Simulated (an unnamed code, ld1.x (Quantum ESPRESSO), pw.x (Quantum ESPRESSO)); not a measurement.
Equation-of-state test of one ultrasoft potential (Sc)

| Item | Value |
| --- | --- |
| Element | Sc (Z = 21) |
| Generator | ld1.x (Quantum ESPRESSO) 7.5 |
| Type | ultrasoft |
| Functional | PBE |
| Relativity | scalar-relativistic |
| Frozen core | [Ne] |
| Valence charge | 11 |
| Reference configuration | 3s2 3p6 3d1 4s1 4p1 |
| Partial waves | 3s (bound): rcut 1.75, rcutus 1.85 bohr; 4s (bound): rcut 1.75, rcutus 1.85 bohr; 3p (bound): rcut 1.60, rcutus 1.95 bohr; 4p (bound): rcut 1.60, rcutus 1.95 bohr; 3d (bound): rcut 2.20, rcutus 2.85 bohr; 3d channel at 3.05 Ry: rcut 2.20, rcutus 2.85 bohr |
| Local potential | all-electron potential smoothed inside 2.45 bohr (lloc = -1) |
| Core correction | a·sin(br)/r model core inside 1.10 bohr |
| Augmentation charge | PSQ, inside the norm-conserving radii |

Crystal test: fcc Sc in pw.x 7.5, no spin, 12³ k-points, Fermi–Dirac smearing 0.01 Ry, cutoffs 50/400 Ry. The reference is all-electron LAPW (unnamed code) with the same functional, mesh and smearing; V0 and B0 come from Birch–Murnaghan fits to the pressures at five volumes. Errors are pseudo minus all-electron; Δ is the rms difference of the E(V) curves that follow from these fits, minima aligned, over ±6 % about the mean V0. Mesh and smearing are coarse, so the numbers serve the comparison and aren't converged zero-temperature values; the lattice is a test structure that the element need not adopt.

```tsv
V (Å³/atom)	P all-electron (GPa)	P pseudo (GPa)
23.612	2.83	5.29
24.234	1.35	3.61
24.855	0.01	2.10
25.476	-1.19	0.72
26.098	-2.28	-0.51
```

All-electron: a0 = 4.633 Å (V0 = 24.86 Å³/atom), B0 = 50.8 GPa.

Pseudopotential: mean pressure error (GPa): +2.10; a0 (Å): 4.693; a0 error (%): +1.29; B0 error (%): +0.5; Δ (meV/atom): 10.8. This is a poor potential for the solid.

Task: At the middle volume, how do free energy and pressure move when the wave cutoff is lowered (ecutrho held at 400 Ry)?

Result:

| cutoff (Ry) | shift of F (meV/atom) | shift of P (GPa) |
| --- | --- | --- |
| 22 | +393.5 | -4.87 |
| 30 | +76.7 | -2.40 |
| 40 | +4.6 | +0.05 |

The 8 pw.x runs together took about 2.3 min on one core of a shared server CPU.
